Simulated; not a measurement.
## O-17 NMR of the central transition in H3OF with one atom moved

Cell: a Materials Project structure (computed, not necessarily an observed phase), relaxed with PBE at fixed cell and then changed (atom 14 (O) moved by 0.15 Å).

```
H O F
1.0
     5.89214    0.00000    0.00000
     0.00000    4.17123    0.00000
     0.00000    0.00000    6.10260
H O F
12 4 4
Cartesian
  4.7264 1.0428 3.3021
  1.1657 3.1284 2.8005
  1.7804 1.0428 5.8518
  4.1118 3.1284 0.2508
  0.5968 2.2767 1.4699
  5.2953 0.1911 4.6327
  3.5429 3.9801 1.5814
  2.3492 1.8945 4.5212
  3.5429 2.2767 1.5814
  2.3492 0.1911 4.5212
  0.5968 3.9801 1.4699
  5.2953 1.8945 4.6327
  3.4030 3.1284 1.0082
  2.4892 1.0428 5.2444
  0.4569 3.1284 2.0431
  5.4352 1.0428 4.0595
  3.7379 1.0428 2.2787
  2.1543 3.1284 3.8239
  0.7918 1.0428 0.7726
  5.1003 3.1284 5.3300
```

Atoms are numbered from 1 in the order listed; like atoms form one site, named after its first atom.

All values are calculated (DFT, PBE, plane waves and PAW, scalar-relativistic, 420 eV cutoff, Γ-centred 4×5×4 k-points, Fermi–Dirac smearing 0.02 eV), not measured.

O-17 has I = 5/2 and Q = -25.58 mb (Pyykkö 2018); at 18.8 T its Larmor frequency is ν₀ = 108.6 MHz. Only the quadrupole interaction is simulated: positions count from each site's isotropic chemical shift, and J coupling is left out, as are shift anisotropy and dipolar coupling, which fast spinning averages.

(1) Give C_Q, η, the quadrupolar product P_Q = |C_Q|(1 + η²/3)^½, the second-order isotropic shift and the breadth of the pattern (fast magic-angle spinning) for each O site.

Answers

(1) 

| site | first shell | C_Q (MHz) | η | P_Q (MHz) | δ_QIS (ppm) | breadth (kHz) |
| --- | --- | --- | --- | --- | --- | --- |
| O13 | 3 H at 1.04 Å | 7.24 | 0.03 | 7.24 | -26.7 | 6.26 |
| O14 | 3 H at 0.93–1.13 Å | 6.20 | 0.19 | 6.23 | -19.8 | 4.84 |
| O15 | 3 H at 1.04 Å | 7.18 | 0.01 | 7.18 | -26.3 | 6.13 |
| O16 | 3 H at 1.04 Å | 7.11 | 0.03 | 7.11 | -25.8 | 6.06 |

δ_QIS = −(ν_Q²/30ν₀²)[I(I+1) − 3/4](1 + η²/3) × 10⁶ ppm with ν_Q = 3|C_Q|/[2I(2I−1)]; it falls as 1/B₀² in ppm, and the breadth as 1/B₀ in kHz.

At O13, O14, O15 and O16 V_zz stands upright on the plane through its three neighbours (within 7°) in each case.

The atoms aren't relaxed after the move (largest force 7.2 eV/Å).

The run took 15 s of wall time (15 s of CPU time) and 0.5 GiB at its peak, on 1 thread of Intel Xeon 6975P-C (Granite Rapids) (x86_64; 2 cores open to the job, memory cap 2.5 GiB, no GPU), a shared host with a load of 0.4 a core.
